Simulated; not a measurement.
Al4CoNi3 and its competing phases

All numbers below come from DFT PBE, scalar-relativistic, plane waves, PAW. Settings: cutoff 420 eV, Γ-centred meshes spaced at most about 0.3 Å⁻¹, and about 0.25 Å⁻¹ or finer for metals (2π included), Gaussian smearing. Spin is collinear in cells that carry moments; the others ran without spin or lost their moments.

The zero of energy is the elements' standard structures at the same level; no fitted shifts are applied.

Temperature and zero-point effects are left out. The k mesh leaves some 4 meV/atom of noise in the energy of each metallic cell. The magnetic state reached may not be the lowest.

The competitors are the elements and 18 reference phases of this chemical system (from databases or known types, among them Al2CoNi, Al3Co, Al3Ni, Al3Ni2, Al3Ni5, Al4Ni3, Al5Co2, Al9Co2), relaxed at the same level; some compounds that the Crystallography Open Database lists (Al13Co4) aren't among them, so the margin is a lower bound.

The candidate was reached from: Ni/Co ordered on a cell of AlNi.

```cif
data_structure
_symmetry_space_group_name_H-M 'P 1'
_symmetry_Int_Tables_number 1
_cell_length_a 4.0831
_cell_length_b 4.0831
_cell_length_c 5.7671
_cell_angle_alpha 90.000
_cell_angle_beta 90.000
_cell_angle_gamma 90.000
_cell_volume 96.15
loop_
_atom_site_label
_atom_site_type_symbol
_atom_site_fract_x
_atom_site_fract_y
_atom_site_fract_z
_atom_site_occupancy
Al1 Al 0.00000 0.50000 0.74866 1
Al2 Al 0.00000 0.50000 0.25134 1
Al3 Al 0.50000 0.00000 0.74866 1
Al4 Al 0.50000 0.00000 0.25134 1
Ni1 Ni 0.00000 0.00000 0.00000 1
Ni2 Ni 0.00000 0.00000 0.50000 1
Ni3 Ni 0.50000 0.50000 0.00000 1
Co1 Co 0.50000 0.50000 0.50000 1
```

The lowest competing mixture at this composition:

```csv
phase,space group,source,share of atoms,ΔE_f (eV/atom)
AlCo,Pm-3m (No. 221),Materials Project,0.2500,-0.592
AlNi,P4/mmm (No. 123),Materials Project,0.7500,-0.653
```

**Question.** What are the hull's energy here, the candidate's formation energy and its margin?

**Answer.** The hull lies at -0.638 eV/atom, the weighted sum of the last column. The candidate has -0.622 eV/atom, which is at least 16 meV/atom above it. The candidate matches no cell in the subsets of the Crystallography Open Database and the Materials Project at hand. Whether it is a true minimum wasn't tested by phonons. It carries parallel moments up to 0.6 μB.
